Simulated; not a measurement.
# In2O, all-electron reference calculation

Cell: In2O placed on the sites of the CdI2 structure (a generated, not necessarily known, phase), then sheared and rattled, one atom being moved towards a neighbour.

Computed with an electronic-structure code, DFT, PBE, all-electron full-potential LAPW, scalar-relativistic, point nucleus. k-points 3×3×1 Γ-centred, Fermi–Dirac smearing of 0.15 eV. The mesh is coarse, so the numbers hold for this sampling and aren't converged over the zone. For a metal, stress, forces and moments on so few k-points can be far from the converged ones. No spin polarisation. Atoms are numbered as listed.

Extended XYZ with forces in eV/Å (energy in eV, pressure in GPa):

```xyz
3
Lattice="3.5086 0.0725 -0.0083 -1.6915 2.7817 -0.0976 -0.0135 -0.1918 5.9270" Properties=species:S:1:pos:R:3:forces:R:3 pbc="T T T" free_energy=-322145.5727 pressure=18.47
O     1.9243    2.0085    5.1476    0.1111   -4.8794   -3.9876
In    1.9050    3.4342    6.2761   -0.1773    4.8872    4.1558
In    3.6891    2.4695    9.2684    0.0662   -0.0079   -0.1682
```

Stress tensor (GPa, compression positive):
```
 4.22  0.39  1.30
 0.39 25.73 17.00
 1.30 17.00 25.45
```

Problem. The same cell and mesh under r2SCAN by all-electron PAW datasets generated for the cell without frozen cores, scalar-relativistic, point nucleus: what changes?

Solution. Against PBE, the pressure goes down by 2.05 GPa to 16.42 GPa, and the forces move by 0.161 eV/Å (r.m.s. over the atoms).

Forces (eV/Å): O1 (0.125, -4.738, -3.956); In2 (-0.205, 4.782, 3.995); In3 (0.081, -0.043, -0.038).

Problem. Switch to LDA (PW92) by all-electron full-potential LAPW, scalar-relativistic, point nucleus, all else held.

Solution. Beside PBE, the pressure decreases by 6.54 GPa to 11.93 GPa, and the forces move by 0.542 eV/Å (r.m.s. over the atoms).

| atom | Fx (eV/Å) | Fy (eV/Å) | Fz (eV/Å) |
| --- | --- | --- | --- |
| O1 | 0.119 | -4.508 | -3.675 |
| In2 | -0.192 | 4.510 | 3.523 |
| In3 | 0.073 | -0.002 | 0.152 |
